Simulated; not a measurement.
# ThSiO₄ — ¹⁷O NMR of the central transition

Cell: an entry of the Crystallography Open Database (COD), its atoms then relaxed with PBE in this cell.

Space group I4_1/amd:1 (No. 141); a = 7.1328, c = 6.3188 Å.

```
site  Wyckoff  site symmetry       x       y       z
  Th       4a           -4m2  0.0000  0.5000  0.2500
  Si       4b           -4m2  0.5000  0.0000  0.2500
   O      16h            .m.  0.5000  0.3225  0.8340
```

One atom of each set is listed; the run and its k-mesh use a cell of 12 atoms with edges of 5.95, 5.95, 5.95 Å.

All values are calculated (DFT, r2SCAN, plane waves and PAW, scalar-relativistic, 500 eV cutoff, Γ-centred 5×5×5 k-points, Fermi–Dirac smearing 0.02 eV), not measured.

¹⁷O has I = 5/2 and Q = -25.58 mb (Pyykkö 2018); at 18.8 T its Larmor frequency is ν₀ = 108.6 MHz. Only the quadrupole interaction is simulated: positions count from each site's isotropic chemical shift, and J coupling is left out, as are shift anisotropy and dipolar coupling, which fast spinning averages.

Question: What does the ¹⁷O spectrum (fast magic-angle spinning) show for each site?

Answer: 

```json
{"site": "O", "first shell": "1 Si at 1.64 Å; also 2 Th at 2.36–2.46 Å", "C_Q (MHz)": "-3.10", "η": "0.14", "P_Q (MHz)": "3.11", "δ_QIS (ppm)": "-4.94", "breadth (kHz)": "1.20"}
```

δ_QIS = −(ν_Q²/30ν₀²)[I(I+1) − 3/4](1 + η²/3) × 10⁶ ppm with ν_Q = 3|C_Q|/[2I(2I−1)]; it falls as 1/B₀² in ppm, and the breadth as 1/B₀ in kHz.

At O V_zz points along its bond to Si (within 6°).

The largest force is 0.4 eV/Å, so the atoms aren't at the calculated equilibrium and relaxing them would move these values.

The run took 24 s of wall time (24 s of CPU time) and 0.99 GiB at its peak, on 1 thread of AMD EPYC 7R43 64-Core Processor (Zen 3) (x86_64; 48 cores open to the job, memory cap 3.0 GiB, no GPU), a shared host with a load of 0.3 a core.
